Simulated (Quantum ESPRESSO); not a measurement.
# NbW (Fm-3m) in Quantum ESPRESSO: notebook, part 2 of 2

Quantum ESPRESSO 7.5. The steps go on from the part before.

### Step 3. Phonons, PBE

pw.in

```
&CONTROL
  calculation = 'scf'
  prefix = 'pwscf'
  outdir = './tmp'
  pseudo_dir = './pseudo'
  tprnfor = .true.
  tstress = .true.
  disk_io = 'low'
/
&SYSTEM
  ibrav = 0
  nat = 2
  ntyp = 2
  ecutwfc = 52
  ecutrho = 312
  nbnd = 21
  occupations = 'smearing'
  smearing = 'mv'
  degauss = 0.01469973
/
&ELECTRONS
  conv_thr = 4d-10
  electron_maxstep = 120
  mixing_beta = 0.5
/
ATOMIC_SPECIES
Nb    92.9064 Nb.GGA_PBE-JTH.UPF
W    183.8400 W.GGA_PBE-JTH.UPF
CELL_PARAMETERS angstrom
   0.0000000000    2.6732835600    2.6732835600
   2.6732835600    0.0000000000    2.6732835600
   2.6732835600    2.6732835600    0.0000000000
ATOMIC_POSITIONS crystal
Nb     0.0000000000    0.0000000000    0.0000000000
W      0.5000000000    0.5000000000    0.5000000000
K_POINTS automatic
6 6 6 0 0 0
```

scf2.in

```
&CONTROL
  calculation = 'scf'
  prefix = 'pwscf'
  outdir = './tmp'
  pseudo_dir = './pseudo'
  tprnfor = .true.
  tstress = .true.
  disk_io = 'low'
/
&SYSTEM
  ibrav = 0
  nat = 2
  ntyp = 2
  ecutwfc = 52
  ecutrho = 312
  nbnd = 21
  occupations = 'smearing'
  smearing = 'mv'
  degauss = 0.01469973
/
&ELECTRONS
  conv_thr = 1d-13
  electron_maxstep = 120
  mixing_beta = 0.5
  startingpot = 'file'
  startingwfc = 'file'
/
ATOMIC_SPECIES
Nb    92.9064 Nb.GGA_PBE-JTH.UPF
W    183.8400 W.GGA_PBE-JTH.UPF
CELL_PARAMETERS angstrom
   0.0000000000    2.6732835600    2.6732835600
   2.6732835600    0.0000000000    2.6732835600
   2.6732835600    2.6732835600    0.0000000000
ATOMIC_POSITIONS crystal
Nb     0.0000000000    0.0000000000    0.0000000000
W      0.5000000000    0.5000000000    0.5000000000
K_POINTS automatic
6 6 6 0 0 0
```

ph.in

```
phonons of NbW
&INPUTPH
  prefix = 'pwscf'
  outdir = './tmp'
  tr2_ph = 1d-18
  fildyn = 'dyn'
  niter_ph = 90
  alpha_mix(1) = 0.4
/
0.0000000000 0.0000000000 0.0000000000
```

dynmat.in

```
&INPUT
  fildyn = 'dyn'
  asr = 'crystal'
  filout = 'dynmat.disp'
  fileig = 'dynmat.eig'
/
```

Potentials or basis: JTH 2.0 PBE.

Command:

```sh
$ OMP_NUM_THREADS=1 pw.x -in pw.in > pw.out
$ OMP_NUM_THREADS=1 pw.x -in scf2.in > scf2.out
$ OMP_NUM_THREADS=1 ph.x -in ph.in > ph.out
$ OMP_NUM_THREADS=1 dynmat.x -in dynmat.in > dynmat.out
```

pw.out:

```text
This program is part of the open-source Quantum ESPRESSO suite
     for quantum simulation of materials; please cite
         "P. Giannozzi et al., J. Phys.:Condens. Matter 21 395502 (2009);
         "P. Giannozzi et al., J. Phys.:Condens. Matter 29 465901 (2017);
         "P. Giannozzi et al., J. Chem. Phys. 152 154105 (2020);
     in publications or presentations arising from this work. More details at

     file Nb.GGA_PBE-JTH.UPF: wavefunction(s)  5S 5P 4D 0D renormalized
     file W.GGA_PBE-JTH.UPF: wavefunction(s)  5S 6S 5P 6P 5D 0D renormalized
     Message from routine setup:
     using ibrav=0 with symmetry is DISCOURAGED, use correct ibrav instead

     G-vector sticks info
     --------------------
     sticks:   dense  smooth     PW     G-vecs:    dense   smooth      PW
     Sum        1099     745    223                23973    13107    2229

     Using Slab Decomposition

     bravais-lattice index     =            0
     lattice parameter (alat)  =       7.1443  a.u.
     unit-cell volume          =     257.8468 (a.u.)^3
[... 257 lines left out ...]

   -56.8469 -37.6900 -21.1810 -21.1543 -21.1096 -13.8305 -13.7821 -13.7689
    12.8650  13.6653  14.6794  14.8633  15.3723  18.2780  18.9981  19.0470
    19.5328  20.0644  21.1450  21.5560  25.5477

     the Fermi energy is    16.7513 ev

!    total energy              =   -1094.35213892 Ry
     total all-electron energy =     -1094.352139 Ry
     estimated scf accuracy    <          3.6E-10 Ry
     smearing contrib. (-TS)   =       0.00027424 Ry
     internal energy E=F+TS    =   -1094.35241316 Ry

     The total energy is F=E-TS. E is the sum of the following terms:
     one-electron contribution =     -43.04753384 Ry
     hartree contribution      =      44.85895022 Ry
     xc contribution           =     -43.87202344 Ry
     ewald contribution        =    -204.89213458 Ry
     one-center paw contrib.   =    -847.39967152 Ry

     convergence has been achieved in  10 iterations

     Forces acting on atoms (cartesian axes, Ry/au):

     atom    1 type  1   force =    -0.00000000   -0.00000000   -0.00000000
     atom    2 type  2   force =     0.00000000    0.00000000    0.00000000

     Total force =     0.000000     Total SCF correction =     0.000000

     Computing stress (Cartesian axis) and pressure

          total   stress  (Ry/bohr**3)                   (kbar)     P=       10.17
   0.00006912   0.00000000  -0.00000000           10.17        0.00       -0.00
   0.00000000   0.00006912  -0.00000000            0.00       10.17       -0.00
  -0.00000000  -0.00000000   0.00006912           -0.00       -0.00       10.17

=------------------------------------------------------------------------------=
   JOB DONE.
=------------------------------------------------------------------------------=
```

ph.out:

```text
This program is part of the open-source Quantum ESPRESSO suite
     for quantum simulation of materials; please cite
         "P. Giannozzi et al., J. Phys.:Condens. Matter 21 395502 (2009);
         "P. Giannozzi et al., J. Phys.:Condens. Matter 29 465901 (2017);
         "P. Giannozzi et al., J. Chem. Phys. 152 154105 (2020);
     in publications or presentations arising from this work. More details at

     file Nb.GGA_PBE-JTH.UPF: wavefunction(s)  5S 5P 4D 0D renormalized
[... 302 lines left out ...]
     freq (   4-   6) =        265.1  [cm-1]   --> T_1u G_15  G_4- I

     INITIALIZATION:

     DYNAMICAL MATRIX:

      Additional routines

=------------------------------------------------------------------------------=
   JOB DONE.
=------------------------------------------------------------------------------=
```

Wall time 3.8 min (1 thread of Intel Xeon 6975P-C (Granite Rapids), shared host); peak memory 0.14 GiB.

What came out:

| Item | Value |
| --- | --- |
| Free energy | -14889.4194 eV |
| Pressure after relaxing | 1.0 GPa |
| Band gap on the k mesh | none (metal or under the smearing width) |
| Highest phonon frequency at Γ | 265 cm⁻¹ |

Levels at points of the mesh, in eV from the Fermi level:
```csv
k point,band 12,band 13,band 14,band 15,band 16,band 17
"(0.00, 0.00, 0.00)",-3.03,-3.03,-3.03,5.08,5.08,5.08
"(0.00, 0.00, -0.50)",-0.52,-0.22,-0.22,1.08,1.08,1.72
"(0.00, -0.50, -0.50)",-1.74,0.09,1.43,1.43,2.42,2.42
```

Phonon frequencies in cm⁻¹ (negative: imaginary):
| q point | frequencies |
| --- | --- |
| (0.000, 0.000, 0.000) | -1 -1 -1 265 265 265 |

Optical modes at Γ, degenerate ones joined:
```csv
cm⁻¹,components,symmetry,active in
265,3,T1u,IR
```

Caveat: the k mesh is coarse; the mesh is thin for the phonons of a metal.
